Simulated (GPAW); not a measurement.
Wanted: an ASE script for a GPAW 26.7.0 run.

```
Task                : single point
Functional          : r2SCAN
Potentials or basis : GPAW PAW data sets (gpaw-data 1.2.1)
Cutoff              : 600 eV
Basis               : pw
k mesh              : 6 × 6 × 6
Occupations         : gaussian, width 0.05 eV
Spin                : collinear spin, random start
Starting moments    : [0.56, 0.0] μB
Hubbard terms       : Cu d U = 5 eV
Maxiter             : 150
```

The structure of CuS lies in POSCAR:

```
CuS
1.0
    3.4355487211      0.0000000000      0.0000000000
   -1.7177743606      2.9752724684      0.0000000000
    0.0000000000      0.0000000000      3.3529253400
Cu S
1 1
Direct
    0.0000000000      0.0000000000      0.0000000000
    0.6666666667      0.3333333333      0.5000000000
```

Measurements of this composition are mostly on another form, of space group No. 194.

One way to write it, as run:

run.py

```python
from ase.dft.bandgap import bandgap
from ase.io import read, write
from ase.units import GPa
from gpaw import GPAW, PW

atoms = read('POSCAR')
atoms.set_initial_magnetic_moments([0.56, 0.0])

calc = GPAW(mode=PW(600),
            xc='MGGA_X_R2SCAN+MGGA_C_R2SCAN',
            kpts={'size': (6, 6, 6), 'gamma': True},
            occupations={'name': 'methfessel-paxton', 'order': 0, 'width': 0.05},
            setups={'Cu': ':d,5.0'},
            nbands=19,
            convergence={'density': 1e-05, 'energy': 1e-05},
            maxiter=150,
            txt='gpaw.txt')
atoms.calc = calc
energy = atoms.get_potential_energy()
forces = atoms.get_forces()
stress = atoms.get_stress()
calc.write('gs.gpw')
write('result.traj', atoms)
print(f'Energy: {energy:.6f} eV')
print('Forces (eV/A):')
print(forces.round(4))
print('Stress (GPa):', (stress / GPa).round(3))
print('Moments:', calc.get_magnetic_moments().round(3))
print('Fermi level:', round(calc.get_fermi_level(), 4), 'eV')
print(f'Gap: {bandgap(calc)[0]:.4f} eV, direct: {bandgap(calc, direct=True)[0]:.4f} eV')
```

Potentials or basis: GPAW PAW data sets (gpaw-data 1.2.1), pw.

Command:

```bash
$ OMP_NUM_THREADS=1 python run.py
```

It gave:

```yaml
Pressure: -9.4 GPa
Band_gap_on_the_k_mesh: none (metal or under the smearing width)
Net_moment: 0.24 μB per cell
Site_moments: Cu +0.08; S +0.11 μB
```

Caveat: with these Cu and Au data sets, volumes or pressures lay over 1.5 % or 2 GPa off other programs in two to four cells of ten; the PAW data sets were made with another functional, which shifts forces and pressure a little.

It took 60 s on 1 thread of Arm Neoverse V2 (shared host), peak memory 0.27 GiB.
